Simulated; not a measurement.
Theory: DFT PBE, scalar-relativistic, plane waves, PAW. Several structures of Sc₅Mo were relaxed, and the powder pattern of one of them was computed from 10° to 70° in 2θ (λ = 1.5406 Å; lines under 1 % are left out).

Cu Kα1 powder pattern (kinematic, no thermal factors).
2θ (°) (relative intensity): 14.54 (17), 21.89 (5), 26.59 (3), 27.60 (4), 34.70 (100), 36.89 (1), 37.96 (45), 38.70 (5), 40.00 (12), 40.85 (5), 44.25 (3), 44.63 (7), 46.06 (8), 52.59 (1), 52.71 (5), 53.97 (1), 54.77 (14), 55.33 (2), 56.99 (2), 59.69 (1), 59.88 (1), 60.00 (11), 60.83 (1), 66.49 (26), 66.68 (2), 67.57 (2), 69.95 (4)

**Question.** Which structure gives it?
A.

```
Sc Mo
1.0
     5.55840    0.00000    0.00000
    -2.77920    4.81372    0.00000
     0.00000    0.00000    4.94672
Sc Mo
5 1
Direct
  0.00000 0.68682 0.00000
  0.68682 0.00000 0.00000
  0.31318 0.31318 0.00000
  0.66667 0.33333 0.50000
  0.33333 0.66667 0.50000
  0.00000 0.00000 0.50000
```

B.

```
Sc Mo
1.0
     5.50688    0.00000    0.00000
    -2.75344    4.76910    0.00000
     0.00000    0.00000    5.36099
Sc Mo
5 1
Direct
  0.33333 0.66667 0.00000
  0.66667 0.33333 0.00000
  0.50000 0.00000 0.50000
  0.50000 0.50000 0.50000
  0.00000 0.50000 0.50000
  0.00000 0.00000 0.00000
```

C.

```
Sc Mo
1.0
     3.34914    0.00000    0.00000
     0.00000    3.34914    0.00000
     0.00000    0.00000   12.17213
Sc Mo
5 1
Direct
  0.50000 0.50000 0.32104
  0.50000 0.50000 0.67897
  0.00000 0.00000 0.12814
  0.00000 0.00000 0.87186
  0.00000 0.00000 0.50000
  0.50000 0.50000 0.00000
```

**Answer.** C. Its strongest line, at 2θ = 34.70°, has d = λ/(2 sin θ) = 2.583 Å and is the (1 0 3) reflection of the conventional P4/mmm cell with a = 3.349 Å, c = 12.172 Å. The others have their strongest lines at 37.1° (A); 36.7° (B).

The cells needn't be stable.
